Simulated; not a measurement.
# Structure relaxation of Li₆HfP

All numbers below come from DFT PBE, scalar-relativistic, plane waves, PAW. Cutoff 420 eV, Γ-centred k mesh, Gaussian smearing, no spin polarisation in the final step.

The start puts Li₆HfP on the sites of a reported ZrTiF6 cell (Fm-3m, No. 225), with P in place of Zr, Hf in place of Ti, Li in place of F, at a guessed volume.

```
Li Hf P
1.0
     0.00000    4.19393    4.19393
     4.19393    0.00000    4.19393
     4.19393    4.19393    0.00000
Li Hf P
6 1 1
Cartesian
  4.1939 4.1939 2.0398
  4.1939 4.1939 6.3481
  2.0398 4.1939 4.1939
  6.3481 4.1939 4.1939
  4.1939 2.0398 4.1939
  4.1939 6.3481 4.1939
  4.1939 4.1939 4.1939
  0.0000 0.0000 0.0000
```

Cell and atoms relax at zero pressure; the relaxation can't lower the symmetry of the start. After a coarse first stage the cell is made exact in the group found at 0.06 Å.

Formation energies are uncorrected and refer to the elements' standard structures at the same level.

Q: Which crystal results?

A: It keeps Fm-3m (No. 225). Conventional cell: a = 10.801 Å. Li has 1 P at 2.32 Å; Hf is coordinated by 6 Li at 3.08 Å; around P lie 6 Li at 2.32 Å.

```cif
data_structure
_symmetry_space_group_name_H-M 'Fm-3m'
_symmetry_Int_Tables_number 225
_cell_length_a 10.8008
_cell_length_b 10.8008
_cell_length_c 10.8008
_cell_angle_alpha 90.000
_cell_angle_beta 90.000
_cell_angle_gamma 90.000
_cell_volume 1260.00
loop_
_atom_site_label
_atom_site_type_symbol
_atom_site_symmetry_multiplicity
_atom_site_Wyckoff_symbol
_atom_site_fract_x
_atom_site_fract_y
_atom_site_fract_z
_atom_site_occupancy
Li1 Li 24 e 0.50000 0.00000 0.71465 1
Hf1 Hf 4 b 0.50000 0.00000 0.00000 1
P1 P 4 a 0.00000 0.00000 0.00000 1
```

Q: What are its volume, energy, density and gap?

A: The volume per atom is 39.37 Å³. The density is 1.32 g/cm³ and the energy over the elements is 0.68 eV/atom. The gap on the 6×6×6 mesh is 0 eV (a metal).

The final run used a 6×6×6 mesh on its 8-atom cell and 0.10 eV smearing. For metals, differences of a few meV/atom aren't resolved. Spin–orbit coupling is left out. A structure relaxed within its symmetry needn't be a true minimum. The steps took about 100 core-seconds in all.

Cost: 3 runs of about 1.6 core-minutes in all, on Arm Neoverse V1 (shared hosts).